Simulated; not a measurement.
# An added Cl started as a split pair with a Cl atom in rocksalt NaCl, 65 atoms, charge +1

All numbers come from an electronic-structure code (PAW, plane waves, no spin–orbit coupling) at the single k point (¼, ¼, ¼) without its symmetry partners. The atoms were relaxed with PBEsol in a fixed cell; other functionals are single points on those atoms unless said otherwise. The valence top and gap of the host come from its small cell on a dense mesh, with the band extrema sought between the mesh points, lined up by the mean potential, PBEsol gap 5.01 eV. The charge correction uses an assumed dielectric constant of 5.9.

Relaxed structure:

```cif
data_structure
_symmetry_space_group_name_H-M 'P 1'
_symmetry_Int_Tables_number 1
_cell_length_a 11.2000
_cell_length_b 11.2000
_cell_length_c 11.2000
_cell_angle_alpha 90.000
_cell_angle_beta 90.000
_cell_angle_gamma 90.000
_cell_volume 1404.93
loop_
_atom_site_label
_atom_site_type_symbol
_atom_site_fract_x
_atom_site_fract_y
_atom_site_fract_z
_atom_site_occupancy
Cl1 Cl 0.24971 0.99973 0.00035 1
Cl2 Cl 0.24968 0.99977 0.50034 1
Cl3 Cl 0.24971 0.49973 0.00040 1
Cl4 Cl 0.18216 0.43223 0.50061 1
Cl5 Cl 0.74970 0.99971 0.00032 1
Cl6 Cl 0.74968 0.99971 0.50036 1
Cl7 Cl 0.74970 0.49972 0.00036 1
Cl8 Cl 0.74969 0.49971 0.50034 1
Cl9 Cl 0.00247 0.25255 0.00048 1
Cl10 Cl 0.01286 0.26291 0.50060 1
Cl11 Cl 0.99695 0.75251 0.00034 1
Cl12 Cl 0.99060 0.75890 0.50033 1
Cl13 Cl 0.50245 0.24693 0.00038 1
Cl14 Cl 0.50878 0.24055 0.50040 1
Cl15 Cl 0.49693 0.74691 0.00023 1
Cl16 Cl 0.48656 0.73646 0.50011 1
Cl17 Cl 0.00023 0.00411 0.25281 1
Cl18 Cl 0.00017 0.00401 0.74795 1
Cl19 Cl 0.99944 0.50456 0.25168 1
Cl20 Cl 0.99923 0.50447 0.74922 1
Cl21 Cl 0.49924 0.99543 0.25275 1
Cl22 Cl 0.49915 0.99533 0.74786 1
Cl23 Cl 0.50021 0.49498 0.25150 1
Cl24 Cl 0.49994 0.49491 0.74908 1
Cl25 Cl 0.25447 0.24944 0.25168 1
Cl26 Cl 0.25436 0.24926 0.74924 1
Cl27 Cl 0.24502 0.75022 0.25151 1
Cl28 Cl 0.24493 0.74998 0.74904 1
Cl29 Cl 0.75403 0.25024 0.25282 1
Cl30 Cl 0.75393 0.25020 0.74799 1
Cl31 Cl 0.74544 0.74925 0.25274 1
Cl32 Cl 0.74533 0.74916 0.74784 1
Cl33 Cl 0.31732 0.56734 0.50001 1
Na1 Na 0.99933 0.00250 0.00039 1
Na2 Na 0.99678 0.00572 0.50037 1
Na3 Na 0.99841 0.50281 0.00043 1
Na4 Na 0.97198 0.52373 0.50045 1
Na5 Na 0.50007 0.99696 0.00031 1
Na6 Na 0.50259 0.99374 0.50029 1
Na7 Na 0.50100 0.49663 0.00034 1
Na8 Na 0.52741 0.47570 0.50038 1
Na9 Na 0.25273 0.24844 0.00044 1
Na10 Na 0.27360 0.22206 0.50048 1
Na11 Na 0.24666 0.75101 0.00031 1
Na12 Na 0.22579 0.77748 0.50035 1
Na13 Na 0.75242 0.24936 0.00041 1
Na14 Na 0.75563 0.24680 0.50040 1
Na15 Na 0.74699 0.75008 0.00030 1
Na16 Na 0.74382 0.75261 0.50028 1
Na17 Na 0.24973 0.99979 0.24592 1
Na18 Na 0.24965 0.99966 0.75481 1
Na19 Na 0.24983 0.49983 0.23987 1
Na20 Na 0.24959 0.49961 0.76094 1
Na21 Na 0.74973 0.99975 0.24919 1
Na22 Na 0.74967 0.99969 0.75147 1
Na23 Na 0.74977 0.49974 0.24592 1
Na24 Na 0.74964 0.49968 0.75482 1
Na25 Na 0.00366 0.25374 0.24651 1
Na26 Na 0.00356 0.25365 0.75448 1
Na27 Na 0.99502 0.75454 0.24667 1
Na28 Na 0.99491 0.75447 0.75403 1
Na29 Na 0.50445 0.24499 0.24671 1
Na30 Na 0.50437 0.24490 0.75407 1
Na31 Na 0.49582 0.74579 0.24621 1
Na32 Na 0.49572 0.74570 0.75424 1
```

Chemical potentials μ are those of reference phases of the elements at zero temperature by the same functional (the usual solids, diamond for C, grey Sn, and the molecules H2, N2, O2, F2, Cl2, Br2 and S8).

```
functional  E(defect) − E(host) − Σ nμ + q·E_VBM (eV)  monopole (eV)  alignment (eV)  formation energy at E_F = VBM (eV)  moment (μB)              wall time, shared host
    PBEsol                                      -0.01           0.31            0.05                                0.35  0 (no spin)  4.3 s on NVIDIA GB200 (relaxation)
```

(1) How does the monopole term follow by hand for this cubic cell?

All elements are taken at their own reference at once; growth conditions shift these energies, within the limits that competing phases set.

One k point and a cell of this size can leave errors of several tenths of an eV in such numbers.

Results:

(1) q²·α·e²/(4πε₀)/(2εL) with the Madelung constant α = 2.837 and e²/4πε₀ = 14.40 eV·Å: 1 × 2.837 × 14.40 / (2 × 5.9 × 11.200) = 0.31 eV.
